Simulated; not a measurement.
The calculation used DFT PBE, scalar-relativistic, plane waves, PAW. Cutoff 420 eV, Γ-centred meshes of about 0.25 Å⁻¹ or finer for metals and 0.3 Å⁻¹ for insulators (2π included), Gaussian smearing. No spin polarisation.

These are static total energies at zero pressure.

Two forms of Sn₂TeAs₄ were relaxed alike.

A.

```yaml
crystal:
  lattice:
    - [1.92737, 1.11277, 14.02708]
    - [-1.92737, 1.11277, 14.02708]
    - [0.00000, -2.22554, 14.02708]
  atoms:
    - { symbol: Sn, position: [0.28227, 0.28227, 0.28227] }
    - { symbol: Sn, position: [0.71773, 0.71773, 0.71773] }
    - { symbol: Te, position: [0.00000, 0.00000, 0.00000] }
    - { symbol: As, position: [0.44287, 0.44287, 0.44287] }
    - { symbol: As, position: [0.14120, 0.14120, 0.14120] }
    - { symbol: As, position: [0.55713, 0.55713, 0.55713] }
    - { symbol: As, position: [0.85880, 0.85880, 0.85880] }
```

B.

```yaml
crystal:
  lattice:
    - [2.03716, 1.17615, 11.87691]
    - [-2.03716, 1.17615, 11.87691]
    - [0.00000, -2.35231, 11.87691]
  atoms:
    - { symbol: Sn, position: [0.56945, 0.56945, 0.56945] }
    - { symbol: Sn, position: [0.43055, 0.43055, 0.43055] }
    - { symbol: Te, position: [0.00000, 0.00000, 0.00000] }
    - { symbol: As, position: [0.85401, 0.85401, 0.85401] }
    - { symbol: As, position: [0.14599, 0.14599, 0.14599] }
    - { symbol: As, position: [0.71760, 0.71760, 0.71760] }
    - { symbol: As, position: [0.28240, 0.28240, 0.28240] }
```

Problem. Which would you expect to be lower, and how large is the difference?

Solution. A is lower, by 25 meV/atom. A has space group R-3m (No. 166), 25.8 Å³/atom and no gap on its mesh; B has space group R-3m (No. 166), 24.4 Å³/atom and no gap. Counting As or Te atoms around Sn (for each partner element, those within 1.25 times its shortest distance or 1.15 times the sum of covalent radii, where it is the nearest in units of that sum or under 1.3; a plus sign parts groups by distance over the sum of covalent radii), A has Sn 3+3 and B has Sn 6. A holds As–As nets (shortest 2.59 Å); in B the shortest As–As distance is 2.78 Å, near bonding range too. Even the lower one lies +0.05 eV/atom against the reference forms of the elements (uncorrected), so neither is stable at this level. Both come from trial cells of a structure search, whose lowest cell (Fmm2, 34.8 Å³/atom) lies 11 meV/atom below the lower of the two.

For metals, differences of a few meV/atom aren't resolved. No dispersion correction is applied, so the spacing and binding between layers, chains or molecules are poorly described (R-3m at 25.8 Å³/atom), and this can change margins and order among such cells. These runs have no spin–orbit coupling, which can matter for Te. Cells relaxed within their symmetry can be saddle points. Some candidate types were left out of the draw beforehand, so a known form may be missing.

Cost: 3 of the runs behind this (PBE cell relaxation; inputs of 7 atoms) took 4 to 15 min of wall time each, on one thread of Intel Xeon Platinum 8488C (Sapphire Rapids). Launch command: `dft run input.yaml --threads 1 --pin off --max-ram 2560MiB --backend cpu --events-out ev --progress --plain --runs-dir out`. The hosts were shared, and the program was a development build.
